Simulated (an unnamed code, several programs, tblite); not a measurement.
Energy against volume for Al3GaN4, ordered on the zincblende lattice (P-4m2) with 8 atoms a cell, at fixed shape and fractional coordinates, computed by several methods (PBE and r2SCAN, where shown, with plane waves in the unnamed code); the cell shown is that of r2SCAN. With free coordinates or axes held, a curve is too stiff, and on another method's shape its minimum isn't the method's own volume. The symmetry is P-4m2 (No. 115, tetragonal); conventional cell a = 3.115 Å, c = 8.789 Å, 10.66 Å³ an atom. Al is surrounded by 4 N at 1.89–1.90 Å; N is surrounded by 4 Al at 1.90 Å; Al is surrounded by 4 N at 1.90 Å; N is surrounded by 2 Al at 1.89 Å and 2 Ga at 1.94 Å; Ga is surrounded by 4 N at 1.94 Å. Computed, not measured; no magnetism was allowed, and whether the structure is a known phase isn't checked. Energies count from each curve's lowest point; fits are third-order Birch-Murnaghan.

Space group P-4m2 (No. 115). a = 3.115 Å, b = 3.115 Å, c = 8.789 Å, α = 90.00°, β = 90.00°, γ = 90.00°
```tsv
atom	site	symmetry	x	y	z
Al	2e	2mm.	0.0000	0.0000	0.7538
N	2g	2mm.	0.0000	0.5000	0.8768
Al	1b	-4m2	0.5000	0.5000	0.0000
N	2g	2mm.	0.0000	0.5000	0.3678
Ga	1c	-4m2	0.5000	0.5000	0.5000
```

**Question.** r2SCAN, on the shape of its own relaxed cell, gives

| V (Å³/atom) | E (meV/atom) |
| --- | --- |
| 10.020 | 27.46 |
| 10.340 | 6.52 |
| 10.659 | 0.00 |
| 10.979 | 5.91 |
| 11.299 | 22.53 |

What equilibrium volume and bulk modulus follow?

**Answer.** V₀ = 10.66 Å³ an atom and B₀ = 207 GPa.

GFN2-xTB (tblite), on the shape of the cell shown, as a cluster of 72 atoms at the zone centre:
```
V (Å³/atom)  E (meV/atom)
      9.380         15.99
     10.020          0.00
     10.659         22.66
     11.299         72.89
     11.938        142.62
```
V₀ = 9.93 Å³ an atom and B₀ = 156 GPa.

light PBE (260 eV, its own mesh), on the shape of the cell shown:

| V (Å³/atom) | E (meV/atom) |
| --- | --- |
| 9.807 | 129.24 |
| 10.233 | 73.82 |
| 10.659 | 22.86 |
| 11.086 | 0.00 |
| 11.512 | 13.77 |
| 11.938 | 58.13 |

The points scatter about a smooth fit, as a low cutoff and a light mesh can make them, so no fit is quoted.

GFN1-xTB (tblite), on the shape of the cell shown, as a cluster of 72 atoms at the zone centre:
```
V (Å³/atom)  E (meV/atom)
      9.380        445.34
     10.020        249.18
     10.659        120.77
     11.299         41.96
     11.938          0.00
```
This method gives a far smaller gap than DFT, or none.
The lowest point is an end point, so the minimum isn't bracketed.

PBE, on the shape of its own relaxed cell:

| V (Å³/atom) | E (meV/atom) |
| --- | --- |
| 10.277 | 25.63 |
| 10.605 | 6.11 |
| 10.933 | 0.00 |
| 11.261 | 5.52 |
| 11.589 | 20.93 |

V₀ = 10.93 Å³ an atom and B₀ = 188 GPa.

Spin-orbit coupling is left out.

Wall time of the runs, where recorded: PBE single point in the unnamed code (11 runs, 8 atoms), 0.7 to 1.8 s each on 2 threads; r2SCAN single point in the unnamed code (5 runs, 8 atoms), 6.2 to 7.1 s each on 2 threads. They ran on Arm Neoverse V2. The hosts were shared, and the unnamed code was a development build.
